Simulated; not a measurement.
**Ionic part of the dielectric constant of LaY3O6, mode by mode**

Level of theory: DFT PBE, scalar-relativistic, plane waves, PAW. Settings: 420 eV plane-wave cutoff, Γ-centred 6×6×6 mesh, fixed occupations. No spin polarisation. Phonons by linear response, acoustic sum rule imposed.

Space group R3 (No. 146), trigonal, a = 5.912 Å, c = 15.298 Å. La has 3 O at 2.37 Å, 3 O at 2.57 Å, 4 Y at 3.40–3.54 Å, 6 O at 3.75–3.83 Å, 3 Y at 3.81 Å and 7 Y at 4.16–4.36 Å; Y on its first site has 6 O at 2.25–2.36 Å, 1 Y at 3.31 Å, 3 La at 3.54 Å, 3 Y at 3.86 Å, 6 O at 3.99–4.12 Å and 1 La at 4.18 Å; Y on its second site is surrounded by 6 O at 2.27–2.36 Å, 4 Y at 3.31–3.48 Å, 3 Y at 3.86 Å, 6 O at 3.91–3.99 Å and 6 La at 4.16–4.36 Å; Y on its third site is surrounded by 6 O at 2.24–2.35 Å, 1 La at 3.40 Å, 3 Y at 3.48 Å and 3 La at 3.81 Å; O on its first site has 3 Y at 2.24–2.36 Å and 1 La at 2.37 Å; O on its second site is surrounded by 3 Y at 2.25–2.35 Å and 1 La at 2.57 Å.

The cell was found from a structure generator's guess, not taken from experiment.

The primitive cell has V = 154.34 Å³ and ε∞,zz = 4.117. Each polar mode adds Δε = (4.92064×10⁷/V)·S/ν² along z, with S its oscillator strength in e²/amu, ν in cm⁻¹ and V in Å³.

Question: From these modes, find each Δε and ε0,zz.
```
ν (cm⁻¹)  S_zz (e²/amu)
  121.20        0.08779
  175.37        0.09588
  231.40         0.9253
  253.23          1.113
  297.83        0.01478
  365.23         0.1957
  396.04         0.4129
  505.90        0.00343
  563.50         0.0005
```

Answer:
| ν (cm⁻¹) | Δε |
| --- | --- |
| 121.20 | 1.91 |
| 175.37 | 0.99 |
| 231.40 | 5.51 |
| 253.23 | 5.53 |
| 297.83 | 0.05 |
| 365.23 | 0.47 |
| 396.04 | 0.84 |
| 505.90 | 0.00 |
| 563.50 | 0.00 |

The sum is 15.30, so ε0,zz = 19.42; the run's tensor has 19.42.

Question: Where do the longitudinal modes lie for a wave vector along z?

Answer: At 126.14, 178.37, 241.15, 297.36, 344.48, 379.28, 505.09, 553.13, 564.14 cm⁻¹. The Lyddane–Sachs–Teller product Π(ν_LO/ν_TO)² = 4.72 agrees with ε0/ε∞ = 4.72.

Time and hardware: the PBE phonon run behind this took 19 min of wall time on 4 threads of Intel Xeon at 2.5 GHz (Skylake/Cascade Lake), with a peak memory of 3.7 GiB. The command was `dft run input.yaml --threads 4 --pin off --max-ram 8192MiB --backend cpu --events-out ev --progress --plain --runs-dir out`. The host was shared, so the time is rough. The program was a development build.
